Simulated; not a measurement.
Formation energy of CsH

```xyz
2
Lattice="0.0000 3.2165 3.2165 3.2165 0.0000 3.2165 3.2165 3.2165 0.0000" Properties=species:S:1:pos:R:3 pbc="T T T"
Cs    0.0000    0.0000    0.0000
H     3.2165    3.2165    3.2165
```

The cell comes from a relaxation on PAW files under the same functional, begun from a database entry that needn't be the ground state.

Level of theory: DFT with PBE, scalar-relativistic, in the program; a Γ-centred 8×8×8 k mesh, Fermi–Dirac smearing of 0.02 eV, no spin polarisation. LAPW: all electrons, basis error target 0.5 meV/atom; PAW: frozen-core files, cutoff 420 eV.

The elements are taken as Cs bcc, H H2 gas, each relaxed on PAW files under the same functional and computed by the same method as the compound; zero-point and thermal terms are left out.

Spin–orbit coupling is left out, which matters for the heavy atoms.

**Question.** Give the formation energy by each method, with the residual pressure at this cell and the LAPW gap.

**Answer.** 

```csv
method,ΔE(formation) (eV/atom),P at this cell (GPa),gap (eV)
LAPW,-0.161,0.01,2.36
PAW,-0.162,0.01,–
```

**Question.** Give the LAPW value for one formula unit in kJ/mol.

**Answer.** -0.161 eV/atom × 2 atoms × 96.485 kJ/(mol·eV) = -31.1 kJ/mol, at zero temperature and without zero-point motion.

Cost: of two timed runs behind this (inputs of 2 atoms), the shorter needed 2.7 s of wall time and the longer 5.6 s, on one thread of Arm Neoverse V2. Launch command: `dft run input.yaml --threads 1 --pin off --max-ram 2048MiB --backend cpu --events-out ev --progress --plain --runs-dir out`. The hosts were shared, so the times are rough. The program was a development build.
